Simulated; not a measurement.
# SbAs: energy less free atoms and pressure against volume per atom

Periodic Kohn-Sham DFT of a crystal at fixed atoms; pressure and stress are positive in compression; the energy is the free energy less that of spherical unpolarised free atoms; site moments are those in the method's own spheres, positive along +z. The results are calculated, by an electronic-structure code.

Cell of the first row (space group F-43m, No. 216):
```
cell vectors (Å)
   0.0000     3.2195     3.2195
   3.2195     0.0000     3.2195
   3.2195     3.2195     0.0000
atoms (fractions of the cell vectors)
As  0.00000  0.00000  0.00000
Sb  0.25000  0.25000  0.25000
```

Settings of every row: method all-electron LAPW; functional PBE; relativity scalar; k mesh 9x9x9; filling fermi-dirac; smearing width 0.05 eV; basis error target 0.25 meV/atom; nucleus gaussian.

Atom start moment: 0 on all atoms.

Limits: no spin-orbit coupling on heavy atoms; the cell comes from a prototype or a list of computed structures and needn't be the stable phase.

| row | volume per atom (Å³) | energy less free atoms (eV/atom) | pressure (GPa) |
| --- | --- | --- | --- |
| 1 | 33.369 | -4.0886 | 2.197 |
| 2 | 34.247 | ? | ? |
| 3 | 35.126 | -4.1003 | 0.027 |
| 4 | 36.004 | -4.0979 | -0.88 |
| 5 | 36.882 | -4.0908 | -1.685 |

Question: what energy less free atoms and pressure should row 2 give?

Worked fit of energy less free atoms. Take u = (V_r/V)^(2/3) − 1 with V_r = 35.565 Å³ an atom, which is twice the finite (Eulerian) strain; such expansions in the strain, on which the Birch-Murnaghan equation of state is built, carry the rest volume and the bulk modulus. The shown rows have u = 0.04341, 0.00831, -0.00815, -0.02395. Least squares give energy less free atoms = −4.09972 − 0.1487 × u + 9.327 × u² eV/atom; a straight line predicts inner rows, each left out in turn, worse (root mean square 0.0064 against 2.8e-05 eV/atom). All shown rows lie on it to the printed digit. Its lowest point lies at u = 0.0080, or V = 35.14 Å³ an atom, and the curvature there gives the bulk modulus at fixed shape and fractions, B = (4/9)(1 + u)² E″(u)/V = 38.4 GPa. The withheld row has u = 0.02549, so the fit gives −4.09972 − 0.1487 × (0.02549) + 9.327 × (0.02549)² = -4.0975 eV/atom.

The calculation gave -4.0974 eV/atom. The fit lies 0.0001 eV/atom (0.85 % of the column's range) below it, one unit of the last digit.

Worked fit of pressure. Take u = (V_r/V)^(2/3) − 1 with V_r = 35.565 Å³ an atom, which is twice the finite (Eulerian) strain; such expansions in the strain, on which the Birch-Murnaghan equation of state is built, carry the rest volume and the bulk modulus. The shown rows have u = 0.04341, 0.00831, -0.00815, -0.02395. Least squares give pressure = −0.4397 + 55.102 × u + 129.87 × u² GPa; a straight line predicts inner rows, each left out in turn, worse (root mean square 0.09 against 0.00038 GPa). All shown rows lie on it to the printed digit. The pressure vanishes at u = 0.0078, or V = 35.15 Å³ an atom, and there the bulk modulus at fixed shape and fractions is B = −V dP/dV = (2/3)(1 + u) dP/du = 38.4 GPa. The withheld row has u = 0.02549, so the fit gives −0.4397 + 55.102 × (0.02549) + 129.87 × (0.02549)² = 1.049 GPa.

The calculation gave 1.049 GPa. The fit meets it to the printed digit.

Time and hardware: 5 timed runs behind this (inputs of 2 atoms) took 8.3 to 21 s of wall time each (median 9.8 s), on one thread of AMD EPYC 9R45 (Zen 5). Launch command: `dft run input.yaml --threads 1 --pin off --max-ram 2048MiB --backend cpu --events-out ev --progress --plain --runs-dir out`. The hosts were shared, and the program was a development build.
